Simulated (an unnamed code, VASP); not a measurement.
## TaSi26C27 (Ta_Si): VASP beside the unnamed code

Aim: how closely do two programs agree when they are given the same cell, functional and k mesh? The structure shown is the start of the unnamed-code relaxation below; VASP solves that cell, so the two are compared at the walk's first step.

Main program and level: unnamed code; plane waves, with VASP 6.6.1 beside it; r2SCAN.

**1. Set-up**

The cell holds 54 atoms: 26 Si, 27 C and 1 Ta. Cell: a = 9.242 Å, b = 9.242 Å, c = 9.242 Å, α = 60.0°, β = 60.0°, γ = 60.0°. It derives from SiC (SiC (F-43m)). Nearest the centre at fractional (0.333, 0.667, 0.667): Ta54 at 0.05 Å, C41 at 1.84 Å, C44 at 1.84 Å, C43 at 1.86 Å, C35 at 1.88 Å, Si11 at 3.04 Å, Si7 at 3.07 Å, Si17 at 3.09 Å. The cell carries charge +1.

Coordinates:

```cif
data_structure
_symmetry_space_group_name_H-M 'P 1'
_symmetry_Int_Tables_number 1
_cell_length_a 9.2417
_cell_length_b 9.2417
_cell_length_c 9.2417
_cell_angle_alpha 60.000
_cell_angle_beta 60.000
_cell_angle_gamma 60.000
_cell_volume 558.14
loop_
_atom_site_label
_atom_site_type_symbol
_atom_site_fract_x
_atom_site_fract_y
_atom_site_fract_z
_atom_site_occupancy
Si1 Si 0.99479 0.00379 0.00354 1
Si2 Si 0.00479 0.99969 0.33466 1
Si3 Si 0.00236 0.00450 0.66109 1
Si4 Si 0.00610 0.33254 0.99553 1
Si5 Si 0.99495 0.33366 0.33900 1
Si6 Si 0.00293 0.33728 0.66092 1
Si7 Si 0.99761 0.66649 0.99631 1
Si8 Si 0.99671 0.66650 0.33963 1
Si9 Si 0.99862 0.66417 0.66397 1
Si10 Si 0.33343 0.99394 0.00159 1
Si11 Si 0.33137 0.99742 0.33995 1
Si12 Si 0.32912 0.00622 0.66542 1
Si13 Si 0.33625 0.32827 0.99775 1
Si14 Si 0.32671 0.33537 0.33564 1
Si15 Si 0.33530 0.32671 0.66886 1
Si16 Si 0.33554 0.66352 0.00512 1
Si17 Si 0.33960 0.66280 0.33130 1
Si18 Si 0.67254 0.99868 0.00015 1
Si19 Si 0.66305 0.00030 0.33946 1
Si20 Si 0.66701 0.00116 0.67121 1
Si21 Si 0.66910 0.33458 0.00286 1
Si22 Si 0.66369 0.33757 0.33663 1
Si23 Si 0.66748 0.32880 0.67243 1
Si24 Si 0.66654 0.66223 0.00605 1
Si25 Si 0.66823 0.67208 0.32874 1
Si26 Si 0.67214 0.66189 0.66797 1
C27 C 0.08086 0.08495 0.07879 1
C28 C 0.07835 0.08303 0.41617 1
C29 C 0.08746 0.08537 0.74995 1
C30 C 0.08767 0.41489 0.07797 1
C31 C 0.08414 0.41063 0.41732 1
C32 C 0.08982 0.41410 0.74909 1
C33 C 0.08572 0.75270 0.08483 1
C34 C 0.08771 0.75306 0.41186 1
C35 C 0.08492 0.74647 0.75554 1
C36 C 0.41382 0.08527 0.08860 1
C37 C 0.41206 0.08636 0.41378 1
C38 C 0.41377 0.07982 0.75614 1
C39 C 0.42295 0.41313 0.08313 1
C40 C 0.41926 0.41136 0.42118 1
C41 C 0.41512 0.42322 0.74810 1
C42 C 0.42059 0.75227 0.08329 1
C43 C 0.41327 0.75414 0.42014 1
C44 C 0.41670 0.74794 0.74591 1
C45 C 0.74549 0.08771 0.08649 1
C46 C 0.75369 0.08721 0.41208 1
C47 C 0.75530 0.07950 0.75197 1
C48 C 0.74927 0.42311 0.08027 1
C49 C 0.75533 0.41556 0.41772 1
C50 C 0.75450 0.41968 0.74698 1
C51 C 0.75003 0.74385 0.08741 1
C52 C 0.75534 0.74491 0.41510 1
C53 C 0.75572 0.74783 0.75096 1
Ta54 Ta 0.32855 0.66411 0.66930 1
```

**2. The unnamed code: relaxation, r2SCAN**

The unnamed code runs on its PAW soft_1 files.

The two programs are compared at the cell with which this relaxation starts, whose forces are those of its first step.

The input, input.yaml:

```yaml
crystal:
  lattice:
    - [0.0, 2.17829624, 2.17829624]
    - [2.17829624, 0.0, 2.17829624]
    - [2.17829624, 2.17829624, 0.0]
  atoms:
    - { symbol: Si, position: [0.0, 0.0, 0.0] }
    - { symbol: C, position: [0.25, 0.25, 0.25] }
  supercell: [3, 3, 3]
  defects: [{ substitution: { at: 34, symbol: Ta } }]
total_charge: 1
basis:
  ecutwfc: 500
  xc_grid: 2
hamiltonian:
  xc: r2scan
  pseudopotentials: { kind: paw, paw: { folder: soft_1 } }
kpoints:
  mp_grid: { grid: [2, 2, 2], shift: [0.5, 0.5, 0.5] }
scf:
  occupations: { method: fixed }
  max_iter: 80
output:
  forces: true
  charged_corrections: { epsilon: 7.06, static_epsilon: 10.43 }
relax:
  f_tol: 0.02
  max_steps: 80
  random_displacement: { amplitude: 0.05, seed: 4406 }
checkpoint:
  write: "../qp1.relax.run"
  compress: false
  write_wavefunctions: true
  write_every: 100000
```

On the command line:

```sh
$ dft run input.yaml --threads 4 --pin off --max-ram 7536MiB --backend cpu --events-out ev --progress --plain --runs-dir out
```

Numbers of over 12 decimals in the logs are rounded to 6 here.

The program printed:

```text
Engine: dft, aarch64-unknown-linux-gnu
Pseudopotentials: kind: paw
Pseudopotential: Si, paw, valence charge 4, recommended cutoff 500 eV (meta_gga), soft_1/Si.paw
Pseudopotential: C, paw, valence charge 4, recommended cutoff 500 eV (meta_gga), soft_1/C.paw
Pseudopotential: Ta, paw, valence charge 13, recommended cutoff 500 eV (meta_gga), soft_1/Ta.paw
Functional definition: r2SCAN
  parameter k0 = 0.174
  parameter k1 = 0.065
  parameter a1 = 4.9479
  exchange = r2scan_x(k0 = k0, k1 = k1, a1 = a1)
  correlation = r2scan_c
Crystal: 54 atoms, lattice volume = 558.142 Å³
Basis set: ecut = 500 eV, 14163 PW (Γ), exchange–correlation on 144×144×144 points (8 copies of the dense FFT grid, shifted against one another)
Bands: 166, of which v1, the nominal top of the filled ones, is band 112 counted from 1 (111 counted from 0)
Symmetry: 1 space group operations
k-points: 4 of 8 (time reversal used)
Non-local potential: Si, projectors of the file, l = 0: 2, l = 1: 2, l = 2: 1
Non-local potential: C, projectors of the file, l = 0: 2, l = 1: 2, l = 2: 1
Non-local potential: Ta, projectors of the file, l = 0: 3, l = 1: 2, l = 2: 2, l = 3: 1
PAW form: soft (Blöchl's): semilocal exchange-correlation on the pseudo side does not see the compensation charge
PAW frozen core: Si, regenerated for the run's functional (the file was generated under x = pbe(κ = 0.804, μ = 0.219515), c = pbe(β = 0.066725))
PAW frozen core: C, regenerated for the run's functional (the file was generated under x = pbe(κ = 0.804, μ = 0.219515), c = pbe(β = 0.066725))
PAW frozen core: Ta, regenerated for the run's functional (the file was generated under x = pbe(κ = 0.804, μ = 0.219515), c = pbe(β = 0.066725))
PAW one-centre angular grid: Si, 302 points (default); XC on 160 Gauss nodes
PAW one-centre angular grid: C, 302 points (default); XC on 219 of its mesh's 2255 points in the sphere
PAW one-centre angular grid: Ta, 590 points (default); XC on 160 Gauss nodes
Initial density: superposition of atomic densities (chi_scale 0.1, normalization cell, long waves kept (reshape's long-wave potential 0.14 eV rms))
Initial wavefunctions: pseudopotential atomic-orbital guess
Functional: x = r2scan, c = r2scan; τ floored in thin density (d = 2e-4 eV/Å³)
SCF iter   1: F=—  HF=-33411.081286 eV  |F-HF|=—  |Δ(HF+E_count)|=         —  Δρ=1.38e-1  dr2=1.35e2  dr2_τ=1.46e1  ethr=3.10e-3  ⟨swp⟩=4.0  Hψ=2298  notcnv=0  defer=205
preconditioner: auto → Resta (q_TF=auto, 2.343 Å⁻¹)  ε∞=4.0  [insulator: Δε(μ)=2.629 eV  Ē_g=13.337 eV  n_scr=112 (ndim 8)  ℏωp=23.1 eV  f_vac=0.000  ε∞_Penn≈4.0]
SCF iter   2: F=—  HF=-33376.543023 eV  |F-HF|=—  |Δ(HF+E_count)|=    3.45e1  Δρ=5.13e-2  dr2=1.48e1  dr2_τ=1.45e0  ethr=3.10e-3  ⟨swp⟩=4.5  Hψ=1683  notcnv=0  defer=204
SCF iter   3: F=—  HF=-33376.925930 eV  |F-HF|=—  |Δ(HF+E_count)|=   3.83e-1  Δρ=1.86e-2  dr2=1.30e0  dr2_τ=4.98e-2  ethr=3.10e-3  ⟨swp⟩=3.0  Hψ=927  notcnv=0  defer=205
SCF iter   4: F=—  HF=-33377.201331 eV  |F-HF|=—  |Δ(HF+E_count)|=   2.75e-1  Δρ=2.91e-3  dr2=8.47e-2  dr2_τ=1.56e-2  ethr=5.80e-4  ⟨swp⟩=3.2  Hψ=1083  notcnv=0  defer=208
SCF iter   5: F=—  HF=-33377.188341 eV  |F-HF|=—  |Δ(HF+E_count)|=   1.30e-2  Δρ=8.57e-4  dr2=2.85e-3  dr2_τ=5.25e-4  ethr=3.78e-5  ⟨swp⟩=3.8  Hψ=941  notcnv=0  defer=208
SCF iter   6: F=—  HF=-33377.189116 eV  |F-HF|=—  |Δ(HF+E_count)|=   7.75e-4  Δρ=2.29e-4  dr2=3.21e-4  dr2_τ=5.67e-5  ethr=1.27e-6  ⟨swp⟩=2.0  Hψ=977  notcnv=0  defer=208
SCF iter   7: F=—  HF=-33377.189132 eV  |F-HF|=—  |Δ(HF+E_count)|=   1.56e-5  Δρ=7.04e-5  dr2=2.45e-5  dr2_τ=2.75e-6  ethr=1.43e-7  ⟨swp⟩=2.0  Hψ=877  notcnv=0  defer=208
SCF iter   8: F=-33377.189133 eV  HF=-33377.189133 eV  |F-HF|=8.08e-8  |Δ(HF+E_count)|=   1.37e-6  Δρ=1.30e-5  dr2=8.28e-7  dr2_τ=9.30e-8  ethr=4.46e-9  ⟨swp⟩=5.0  Hψ=2008  notcnv=0
SCF 1 converged in 8 iterations: F = -33377.189133 eV  dr2 = 8.28e-7
  greatest PAW one-centre occupation: 1.000 electrons in one spin orbital (limit 2), on the Ta atom at site 34 (counted from 0), in its partial waves of l = 0
relax step   1: F+E_penalty+E_count = -33377.18913308 eV  Δ(F+E_penalty+E_count) = +0.000e0 eV  max|allowed force component| = 5.207e0 eV/Å  Δτ_max = 0.0000 Å  (8 SCF iters, dr2 threshold 1.00e-5 eV, accepted)
Initial density: handed on by an earlier stage of this run
Initial wavefunctions: those handed on with the density
iter 1 solved again at ethr=1.17e-3 eV; its pass at ethr=3.10e-3 eV (dr2=2.62e0 eV) is discarded
SCF iter   1: F=—  HF=-33380.713780 eV  |F-HF|=—  |Δ(HF+E_count)|=         —  Δρ=1.45e-2  dr2=2.68e0  dr2_τ=1.29e0  ethr=1.17e-3  ⟨swp⟩=1.0  Hψ=2391  notcnv=0  defer=187
preconditioner: auto → Resta (q_TF=auto, 2.343 Å⁻¹)  ε∞=4.4  [insulator: Δε(μ)=2.289 eV  Ē_g=12.578 eV  n_scr=112 (ndim 8)  ℏωp=23.1 eV  f_vac=0.000  ε∞_Penn≈4.4]
[...]
k-point 2: bands = [... 108 lower, 8.9340, 9.0995, 9.2417, 9.4417, 11.8016, 12.3932, 12.6328, 12.8394, ... 50 higher]
  k-point 3: bands = [... 108 lower, 8.9336, 9.0997, 9.2417, 9.4416, 11.8017, 12.3934, 12.6333, 12.8394, ... 50 higher]
--- Relaxed structure (5 steps of the walk, 5 accepted, 0 SCFs on fresh bases) ---
  F+E_penalty+E_count = -33380.68431202 eV   max|allowed force component| = 6.251e-3 eV/Å
  atoms:
    - { symbol: Si, position: [0.000440844, 1.8081824694090285e-6, 0.00100157] }
    - { symbol: C, position: [0.084161, 0.082998, 0.083992] }
    - { symbol: Si, position: [0.000428848, 2.5525281309686574e-6, 0.333652] }
    - { symbol: C, position: [0.084038, 0.083109, 0.417247] }
    - { symbol: Si, position: [-0.00219359, 0.00428558, 0.666499] }
    - { symbol: C, position: [0.084094, 0.083091, 0.750746] }
    - { symbol: Si, position: [0.000439884, 0.332652, 0.000993239] }
    - { symbol: C, position: [0.084044, 0.416247, 0.084100] }
    - { symbol: Si, position: [0.000849566, 0.333074, 0.334072] }
    - { symbol: C, position: [0.084129, 0.416333, 0.417331] }
    - { symbol: Si, position: [0.000874635, 0.333075, 0.667070] }
    - { symbol: C, position: [0.084059, 0.416247, 0.750767] }
    - { symbol: Si, position: [-0.00222224, 0.665500, 0.00530377] }
    - { symbol: C, position: [0.084065, 0.749759, 0.084104] }
    - { symbol: Si, position: [0.000844558, 0.666084, 0.334085] }
    - { symbol: C, position: [0.084033, 0.749770, 0.417263] }
    - { symbol: Si, position: [-0.00214475, 0.665508, 0.666533] }
    - { symbol: C, position: [0.067882, 0.755074, 0.756132] }
    - { symbol: Si, position: [0.333475, -0.000129553, 0.000860221] }
    - { symbol: C, position: [0.417686, 0.082765, 0.083740] }
    - { symbol: Si, position: [0.333274, 0.00430746, 0.330980] }
    - { symbol: C, position: [0.417541, 0.083088, 0.417270] }
    - { symbol: Si, position: [0.333334, 0.00433483, 0.666520] }
    - { symbol: C, position: [0.417731, 0.082789, 0.750918] }
    - { symbol: Si, position: [0.333295, 0.329998, 0.0052794] }
    - { symbol: C, position: [0.417550, 0.416286, 0.084073] }
    - { symbol: Si, position: [0.333873, 0.333074, 0.334056] }
    - { symbol: C, position: [0.417563, 0.416256, 0.417239] }
    - { symbol: Si, position: [0.333308, 0.330029, 0.666486] }
    - { symbol: C, position: [0.422933, 0.400010, 0.756067] }
    - { symbol: Si, position: [0.333327, 0.665535, 0.00533927] }
    - { symbol: C, position: [0.417715, 0.749932, 0.083786] }
    - { symbol: Si, position: [0.333291, 0.665520, 0.331014] }
    - { symbol: C, position: [0.422863, 0.755129, 0.401003] }
    - { symbol: Ta, position: [0.334263, 0.666370, 0.667392] }
    - { symbol: C, position: [0.423002, 0.755174, 0.756174] }
    - { symbol: Si, position: [0.667663, -0.000140681, 0.000836883] }
    - { symbol: C, position: [0.750775, 0.082997, 0.083972] }
    - { symbol: Si, position: [0.667785, 2.824750164331924e-7, 0.333644] }
    - { symbol: C, position: [0.750784, 0.083003, 0.417365] }
    - { symbol: Si, position: [0.667681, -0.000116426, 0.666670] }
    - { symbol: C, position: [0.750581, 0.082757, 0.750876] }
    - { symbol: Si, position: [0.667794, 0.332660, 0.000981665] }
    - { symbol: C, position: [0.750782, 0.416385, 0.083986] }
    - { symbol: Si, position: [0.667792, 0.332655, 0.333641] }
    - { symbol: C, position: [0.750899, 0.416269, 0.417237] }
    - { symbol: Si, position: [0.672144, 0.329984, 0.666466] }
    - { symbol: C, position: [0.750899, 0.416295, 0.750743] }
    - { symbol: Si, position: [0.667664, 0.665693, 0.000868816] }
    - { symbol: C, position: [0.750557, 0.749893, 0.083756] }
    - { symbol: Si, position: [0.672077, 0.665516, 0.330974] }
    - { symbol: C, position: [0.750874, 0.749758, 0.417283] }
    - { symbol: Si, position: [0.672161, 0.665536, 0.666527] }
    - { symbol: C, position: [0.750621, 0.749929, 0.750922] }
```

Run time: 2.1 min. Hardware: 4 threads of Arm Neoverse V1, shared host; peak memory 2.8 GiB.

(Part 1 of 2 ends here.)

[Lines on the potential files, build, host, timing and source positions are cut from VASP's logs without a mark.]

[Logs are printed without paths, hosts, clocks, repeated set-up lines and the standing remarks that a program may print on its own settings, such as how far it seeks lower states.]

[Hosts, paths, dates, database ids (printed as entryN), source tags and the programs' standing remarks are cut or masked in the printed files.]

[VASP runs that did not converge can be left out without a line of their own.]
